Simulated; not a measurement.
The calculation used DFT PBE, scalar-relativistic, plane waves, PAW. Settings: cutoff 420 eV, Γ-centred meshes spaced at most about 0.3 Å⁻¹, and about 0.25 Å⁻¹ or finer for metals (2π included), Gaussian smearing. No spin polarisation in the final relaxations.

Temperature and zero-point effects are left out.

Two relaxed structures of Be₂CdS:

A.

```yaml
crystal:
  lattice:
    - [0.00000, 3.16108, 4.07616]
    - [2.67081, 0.00000, 4.07616]
    - [2.67081, 3.16108, 0.00000]
  atoms:
    - { symbol: Be, position: [0.00000, 0.50000, 0.00000] }
    - { symbol: Be, position: [0.50000, 0.00000, 0.50000] }
    - { symbol: Cd, position: [0.50000, 0.50000, 0.50000] }
    - { symbol: S, position: [0.00000, 0.00000, 0.00000] }
```

B.

```yaml
crystal:
  lattice:
    - [3.16273, 0.00000, 0.00000]
    - [-1.58137, 2.73901, 0.00000]
    - [0.00000, 0.00000, 6.91932]
  atoms:
    - { symbol: Be, position: [0.33333, 0.66667, 0.31269] }
    - { symbol: Be, position: [0.66667, 0.33333, 0.68731] }
    - { symbol: Cd, position: [0.00000, 0.00000, 0.00000] }
    - { symbol: S, position: [0.00000, 0.00000, 0.50000] }
```

Question: Which is lower in energy, and by how much?

Answer: B is lower, by 0.33 eV/atom. A has space group Fmmm (No. 69), 17.2 Å³/atom and no gap on its mesh; B has space group P-3m1 (No. 164), 15.0 Å³/atom and no gap. Counting Be or Cd atoms around S (for each partner element, those within 1.25 times its shortest distance or 1.15 times the sum of covalent radii, where it is the nearest in units of that sum or under 1.3; a plus sign parts groups by distance over the sum of covalent radii), A has S 2+6 and B has S 6. The denser one is the lower, and pressure would at first widen the difference. Even the lower one lies +0.18 eV/atom against the reference forms of the elements (uncorrected), so neither is stable at this level. Both come from invented guesses. A third cell relaxed alike, in P-4m2, lies 210 meV/atom below the lower of the two.

Cells relaxed within their symmetry can be saddle points.

Timing: 3 of the runs behind this (PBE cell relaxation; inputs of 4 atoms) took 65 s to 1.9 min of wall time each, on one thread of Arm Neoverse V1. Launch command: `dft run input.yaml --threads 1 --pin off --max-ram 2560MiB --backend cpu --events-out ev --progress --plain --runs-dir out`. The hosts were shared with other jobs. The program was a development build.
